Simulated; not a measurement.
# Competing defect configurations in cubic perovskite CaTiO3, charge 0

Calculated with an electronic-structure code (density functional theory, PAW, plane waves); no spin–orbit coupling unless a column names it. Supercell Ca8Cu2Ti6O24, charge 0, a = 7.683 Å, b = 7.683 Å, c = 7.683 Å, α = 90.00°, β = 90.00°, γ = 90.00°, the single k point (¼, ¼, ¼) without its symmetry partners. All starts hold the same atoms, so total energies compare directly. Each was relaxed with PBEsol in a fixed cell.

Starts (places in fractions of the cell):
- start 1: Cu started on a Ti site and Cu started on a Ti site, 6.65 Å apart on the ideal sites at (0.250, 0.250, 0.250; 0.750, 0.750, 0.750)
- start 2: Cu started on a Ti site and Cu started on a Ti site, 5.43 Å apart on the ideal sites at (0.250, 0.250, 0.250; 0.250, 0.750, 0.750)

Problem. Which start is likely to end lowest, and by about how much?

Solution. PBEsol: start 2, by 0.06 eV over the next.

```tsv
start	PBEsol energy above the lowest (eV)	moment (μB; PBEsol)	nearest atoms at the end (Å)
start 1	0.06	2.0	O 1.93, O 1.93, O 1.99, O 1.99
start 2	0.00	2.0	O 1.93, O 1.93, O 1.98, O 1.98
```

By PBEsol the Boltzmann weight of the second against the lowest is about 0.5 at 1000 K, before site counts and vibrations.

Nearest atoms count from the first placed atom, else from the first vacant site. Each end is a point of small forces, not tested as a minimum, and a lower structure may exist that no start reached. The ideal cubic host may itself distort, and open points of one kind can be equal by symmetry.

Of two timed runs behind this (PBEsol relaxation; inputs of 40 atoms), the shorter took 2.5 min of wall time and the longer 2.9 min, on 7 threads of Arm Neoverse V2. Launch command: `dft run in.yaml --threads 7 --pin off --max-ram 13300MiB --runs-dir r --events-out ev --progress --plain`. The machines were shared with other jobs. The program was a development build.
